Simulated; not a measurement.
input.yaml

```yaml
crystal:
  lattice:
    - [-3.0050476715, 3.0053789501, 1.2417292931]
    - [3.0053789501, -3.0050476715, 1.2417292931]
    - [1.5654432578, 1.5654432578, -1.2411225558]
  atoms:
    - { symbol: Ni, position: [2.09121e-05, 0.9999790879, 0.0] }
    - { symbol: Ni, position: [0.7499790879, 0.2500209121, 0.5] }
hamiltonian:
  xc: revpbe
  pseudopotentials:
    kind: paw
    paw:
      Ni: "pseudopotentials/Ni.paw"
basis:
  ecutwfc: 420
  fft_grid_basis: typed
kpoints:
  mp_grid: { grid: [17, 17, 16], shift: [0, 0, 0] }
magnetization:
  spin_polarized: false
scf:
  occupations: { method: fermi_dirac, width: 0.1 }
  lower_state_search: "off"
output:
  stress: true
```

and its output:

```
Engine: dft, aarch64-unknown-linux-gnu
Pseudopotentials: kind: paw
Pseudopotential: Ni, paw, valence charge 18, recommended cutoff 420 eV (normal) 
Functional definition: revPBE
  parameter kappa = 1.245
  parameter beta = 0.06672455060314922
  exchange = pbe_x(kappa = kappa, mu = beta*pi^2/3)
  correlation = pbe_c(beta = beta)
Crystal: 2 atoms, lattice volume = 23.369 Å³
Basis set: ecut = 420 eV, 453 PW (Γ)
Bands: 22, of which v1, the nominal top of the filled ones, is band 18 counted from 1 (17 counted from 0)
Symmetry: 4 space group operations
Space group: C2/c (ITA 15), of the structure as read, at distance tolerance 2.9e-5 Å
k-points: 1233 of 4624
Non-local potential: Ni, projectors of the file, l = 0: 3, l = 1: 2, l = 2: 3, l = 3: 1
PAW form: soft (Blöchl's): semilocal exchange-correlation on the pseudo side does not see the compensation charge
PAW frozen core: Ni, regenerated for the run's functional, and the local potential with it (the file was generated under x = pbe(κ = 0.804, μ = 0.2195149727645171), c = pbe(β = 0.06672455060314922))
PAW one-centre angular grid: Ni, 590 points (default); XC on 64 Gauss nodes
Initial density: superposition of atomic densities (neutral atoms: chi_scale 0, normalization atom), corrected by the library's trained network
Initial wavefunctions: pseudopotential atomic-orbital guess
Functional: x = revpbe(κ = 1.245, μ = 0.2195149727645171), c = pbe(β = 0.06672455060314922)
SCF iter   1: F=—  HF=-11686.398391 eV  |F-HF|=—  |Δ(HF+E_count)|=         —  Δρ=6.06e-3  dr2=3.48e-3  ethr=1.77e-3  ⟨swp⟩=4.4  Hψ=98216  notcnv=0
SCF iter   2: F=—  HF=-11686.398201 eV  |F-HF|=—  |Δ(HF+E_count)|=   1.90e-4  Δρ=2.03e-3  dr2=3.55e-4  ethr=9.66e-6  ⟨swp⟩=2.2  Hψ=58535  notcnv=0
SCF iter   3: F=—  HF=-11686.398305 eV  |F-HF|=—  |Δ(HF+E_count)|=   1.04e-4  Δρ=4.71e-4  dr2=1.45e-5  ethr=9.86e-7  ⟨swp⟩=2.5  Hψ=40817  notcnv=0
SCF iter   4: F=—  HF=-11686.398320 eV  |F-HF|=—  |Δ(HF+E_count)|=   1.50e-5  Δρ=2.23e-4  dr2=2.19e-6  ethr=4.03e-8  ⟨swp⟩=2.5  Hψ=43191  notcnv=0
iter 5 did not close the SCF: its close was put off for the readings that it lacked (scf_convergence_deferred on its scf_iter line)
SCF iter   5: F=-11686.398320 eV  HF=-11686.398320 eV  |F-HF|=1.79e-8  |Δ(HF+E_count)|=   6.51e-7  Δρ=2.20e-5  dr2=4.93e-8  ethr=6.09e-9  ⟨swp⟩=1.2  Hψ=27499  notcnv=0
SCF iter   6: F=-11686.398320 eV  HF=-11686.398320 eV  |F-HF|=3.74e-9  |Δ(HF+E_count)|=   3.61e-8  Δρ=5.90e-6  dr2=2.95e-9  ethr=1.37e-10  ⟨swp⟩=2.7  Hψ=106272  notcnv=0
SCF 1 converged in 6 iterations: F = -11686.398320 eV  dr2 = 2.95e-9
SCF converged after 6 iterations
Free energy (F): -11686.398320 eV
Harris-Foulkes:  -11686.398320 eV  (|F-HF|=3.74e-9)
Internal energy: -11686.217908 eV  (E = F + TS)
E sigma→0 (E₀):  -11686.308114 eV
Entropy (-TS):   -0.180411 eV (-90.206 meV/atom)
Fermi energy:    16.545273 eV
--- Per-component energies (eV) ---
  E_band       = -615.330473
  E_kinetic    = 562.181611
  E_local      = -7127.394878  (includes V_loc(G=0)·N_el)
  E_nonlocal   = 1273.948336
  E_hartree    = 2973.557187
  E_xc         = -168.173307
  E_vxc        = -216.562940  (∫ρ·V_xc dr)
  E_paw        = -3269.353109  (= ΣΔE_a)
  E_vpaw       = -1054.612697  (= ΣTr[D̂ρ^β])
  E_aug_tail   = 0.001136  (compensation charges beyond the density's cutoff)
  E_ewald      = -5930.921921
  E_core_change = -0.062964  (= ΣΔE_core)
  E_smearing   = -0.180411  (= −TS)
  E_closure    = -0.000000  (closes the sum)
  Σ components = -11686.398320   (vs F -11686.398320, Δ=0.00e0)
--- Stress (GPa, compression-positive) ---
       -6.519638      -0.074228      -0.018618
       -0.074228      -6.519638      -0.018618
       -0.018618      -0.018618      -6.168958
  P = ⅓ Tr σ = -6.4027 GPa (-64.027 kbar)
```

The revPBE equation of state behind this (2 atoms in its input) took 26 s (wall time) on 2 threads of Arm Neoverse N1. The host was shared, so the time is rough. The program was a development build.
